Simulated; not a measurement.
A crystal relaxed with r2SCAN in a PAW code has space group I-4m2 (No. 119) and a = 3.365 Å, c = 14.427 Å.

| atom | site | x | y | z |
| --- | --- | --- | --- | --- |
| Xx | 4e | 0.0000 | 0.0000 | 0.1728 |
| B | 2c | 0.0000 | 0.5000 | 0.2500 |
| B | 4f | 0.5000 | 0.0000 | 0.4015 |
| Sb | 2b | 0.5000 | 0.5000 | 0.0000 |

With r2SCAN the valence top lies at Γ and the conduction bottom at Γ–M (0.30 of the way from Γ), 0.625 eV higher; the smallest vertical gap, at Γ, is 0.627 eV. Least and direct gap differ so little that the kind isn't settled. The HSE06 gap is indirect, 1.15 eV (Γ to Γ–M (0.33 of the way from Γ)), below the direct gap of 1.16 eV at Γ. Least and direct gap differ so little that the kind isn't settled. PBE gives a direct gap of 0.51 eV at Γ. Meshes: r2SCAN 10×10×10, HSE06 6×6×6, PBE 10×10×10.

Problem. Which element is Xx?
A. As
B. Bi
C. P
D. N

Solution. C. Xx is P: an ordered 6-atom cell of B3SbP2 on the zincblende lattice (I-4m2). Around P lie 4 B at 1.99–2.02 Å; around B lie 4 P at 2.02 Å; around B lie 2 P at 1.99 Å and 2 Sb at 2.20 Å; around Sb lie 4 B at 2.20 Å.

The cell comes from a prototype generator: it can be a known phase or a hypothetical one. Spin polarisation is off.

Spin-orbit coupling is left out, which matters wherever the heavy atoms make up the band edges.

Where an edge lies off the special points, it is a point of the mesh or the k point where a search put PBE's edge or least direct gap, reused for the other functionals, whose own edges may lie a little apart; PBE's own value is read along its path and can be a few hundredths of an eV high.

Timing: 6 timed runs behind this (inputs of 6 atoms) took 8.5 s to 2.4 min of wall time each (median 35 s), on 4 threads of Arm Neoverse V2. Among them: PBE band structure, 8.5 s; r2SCAN single point, 9.7 s; r2SCAN relaxation, 30 s; PBE relaxation, 39 s; HSE06 single point, 2.4 min. This isn't a like-for-like benchmark. The hosts were shared, so the times are rough. The program was a development build.
